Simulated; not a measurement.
Guessed and relaxed cells of Sc5S

Recipe of this trial structure of Sc5S: species swapped into a database cell of Hf5Pb (P4/mmm, No. 123), with Sc on the Hf sites and S on the Pb sites. Lengths were set from tabulated atomic sizes, so they are only a guess.

POSCAR.start

```
Sc S
1.0
     3.07321    0.00000    0.00000
     0.00000    3.07321    0.00000
     0.00000    0.00000   13.01800
Sc S
5 1
Direct
  0.50000 0.50000 0.33448
  0.50000 0.50000 0.66552
  0.00000 0.00000 0.17599
  0.00000 0.00000 0.82401
  0.00000 0.00000 0.50000
  0.50000 0.50000 0.00000
```

All numbers below come from DFT PBE, scalar-relativistic, plane waves, PAW. Cutoff 420 eV, Gaussian smearing, Γ-centred meshes. Cell and atoms relax first on a coarse mesh, the cell is then made exact in the group found at 0.06 to 0.08 Å, and last on a converged mesh; the steps can't lower the symmetry of their start. No spin polarisation.

POSCAR.end

```
Sc S
1.0
     3.31376    0.00000    0.00000
     0.00000    3.31376    0.00000
     0.00000    0.00000   12.02548
Sc S
5 1
Cartesian
  1.6569 1.6569 3.7028
  1.6569 1.6569 8.3227
  0.0000 0.0000 1.5271
  0.0000 0.0000 10.4984
  0.0000 0.0000 6.0127
  1.6569 1.6569 0.0000
```

The symmetry stays P4/mmm (No. 123). The volume per atom grows by 7.4 %, from 20.5 to 22.0 Å³. The shortest distance goes from 3.00 Å (Sc–Sc) to 2.80 Å (Sc–S). The ratio c/a of the conventional cell changes by a factor of 0.86.

For Sc5S, the volume per atom is 22.01 Å³ and the density is 3.23 g/cm³. The energy over the elements is −0.45 eV/atom. The gap on the 10×10×4 mesh of the 6-atom cell is 0 eV (a metal).

Energies over the elements count from the elements' standard structures at the same level, with no fitted energy shifts.

The last run used Gaussian smearing of 0.10 eV. The reference form of S is held partly by dispersion forces, which this level lacks. A structure relaxed within its symmetry needn't be a true minimum. Another cell of the same search, in P-3m1, lies 118 meV/atom lower, so this cell isn't the stable form at this level.

Wall-clock times with 6 atoms in the input, where recorded: PBE single point, 27 s; PBE cell relaxation (3 runs), 26 to 78 s each. They ran on one thread of Intel Xeon Platinum 8488C (Sapphire Rapids). Launch command: `dft run input.yaml --threads 1 --pin off --max-ram 2560MiB --backend cpu --events-out ev --progress --plain --runs-dir out`. This isn't a like-for-like benchmark. The hosts were shared with other jobs. The program was a development build.
